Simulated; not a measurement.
Computed with an electronic-structure code, DFT PBE, scalar-relativistic, plane waves, PAW. Settings: cutoff 420 eV, Γ-centred meshes spaced at most about 0.3 Å⁻¹, and about 0.25 Å⁻¹ or finer for metals (2π included), Gaussian smearing. No spin polarisation.

These are static total energies at zero pressure.

Two relaxed structures of W3C2:

1.

```
W C
1.0
     2.58560    1.49280    5.11512
    -2.58560    1.49280    5.11512
     0.00000   -2.98559    5.11512
W C
6 4
Direct
  0.57632 0.92368 0.25000
  0.25000 0.57632 0.92368
  0.92368 0.25000 0.57632
  0.42368 0.07632 0.75000
  0.75000 0.42368 0.07632
  0.07632 0.75000 0.42368
  0.33890 0.33890 0.33890
  0.16110 0.16110 0.16110
  0.66110 0.66110 0.66110
  0.83890 0.83890 0.83890
```

2.

```
W C
1.0
     3.02958    0.00000    0.00000
    -1.51479    2.62369    0.00000
     0.00000    0.00000    7.39086
W C
3 2
Direct
  0.00000 0.00000 0.00000
  0.33333 0.66667 0.65900
  0.66667 0.33333 0.34099
  0.33333 0.66667 0.17793
  0.66667 0.33333 0.82207
```

Question: Which is lower in energy, and by how much?

Answer: Cell 1 is lower, by 65 meV/atom. Cell 1 has the anti-corundum type, space group R-3c (No. 167), 11.8 Å³/atom and no gap on its mesh; cell 2 has space group P-3m1 (No. 164), 11.7 Å³/atom and no gap. Counting C atoms around W (those within 1.25 times the shortest such distance or 1.15 times the sum of covalent radii, 1.27 where that leaves under three; a slash parts the counts of unlike sites), cell 1 has W 4 and cell 2 has W 3/6. Even the lower one lies +0.08 eV/atom against the reference forms of the elements (uncorrected), so neither is stable at this level. In cell 1, W is surrounded by 4 C at 2.11–2.17 Å and 12 W at 2.92–3.09 Å; C has 6 W at 2.11–2.17 Å. In cell 2, W on a site of symmetry -3m is surrounded by 6 C at 2.19 Å; W on a site of symmetry 3m is surrounded by 3 C at 2.12 Å and 12 W at 2.93–3.07 Å; C is surrounded by 6 W at 2.12–2.19 Å. Both come from invented guesses.

Spin–orbit coupling, which can matter for W, is left out. Cells relaxed within their symmetry can be saddle points.
